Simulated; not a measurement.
All numbers below come from DFT PBE, scalar-relativistic, plane waves, PAW. All cells share a 420 eV cutoff and Γ-centred k meshes spaced at most about 0.3 Å⁻¹ (about 0.25 or finer for metals, 2π included). No spin polarisation.

Each guess is relaxed in cell and atoms at zero pressure, on a coarse mesh first where it starts far from rest and then on a converged one. The steps can't lower the symmetry of the start, but it can rise. Energies are static (0 K, no zero-point motion).

Two unrelaxed guesses for Hf₃Br:

A.

```xyz
4
Lattice="-2.8937 2.8937 2.8937 2.8937 -2.8937 2.8937 2.8937 2.8937 -2.8937" Properties=species:S:1:pos:R:3 pbc="T T T"
Hf    2.8937    0.0000    0.0000
Hf    0.0000    2.8937    0.0000
Hf    0.0000    0.0000    2.8937
Br    0.0000    0.0000    0.0000
```

B.

```xyz
4
Lattice="1.8763 -2.5106 0.0000 1.8763 2.5106 0.0000 0.0000 0.0000 10.2071" Properties=species:S:1:pos:R:3 pbc="T T T"
Hf    1.8763    0.0000    7.5871
Hf    0.0000    0.0000    5.1036
Hf    1.8763    0.0000    2.6200
Br    0.0000    0.0000    0.0000
```

Question: Do they relax into the same structure? If not, which is lower?

Answer: No. B ends lower, by 0.73 eV/atom. A: Im-3m at 24.2 Å³/atom → Im-3m at 24.0 Å³/atom; B: Cmmm at 24.0 Å³/atom → P4/mmm at 22.7 Å³/atom. Counting Hf atoms around Br (those within 1.25 times the shortest such distance or 1.15 times the sum of covalent radii), the end of A has Br 6 and the end of B has Br 8. End of A. Conventional cell: a = 5.766 Å. Around Hf lie 2 Br at 2.88 Å and 4 Hf at 2.88 Å; Br has 6 Hf at 2.88 Å. End of B. Conventional cell: a = 3.218 Å, c = 8.761 Å. Hf on a site of symmetry 4mm has 8 Hf at 3.11–3.22 Å and 4 Br at 3.20 Å; Hf on a site of symmetry 4/mmm has 12 Hf at 3.11–3.22 Å; around Br lie 8 Hf at 3.20 Å and 4 Br at 3.22 Å.

Ends held by symmetry can be saddle points. Neither end is the lowest form computed: that has space group P-6m2 (No. 187) and lies 113 meV/atom below the better end. Spin–orbit coupling, which can matter for Hf, is left out. In P4/mmm, Im-3m an odd number of electrons in the primitive cell allows no gap without spin; a larger cell or a magnetic state could open one. A magnetic state wasn't ruled out in cells without spin, among them P4/mmm, Im-3m. Some candidate types were left out of the draw beforehand, so a known form may be missing.
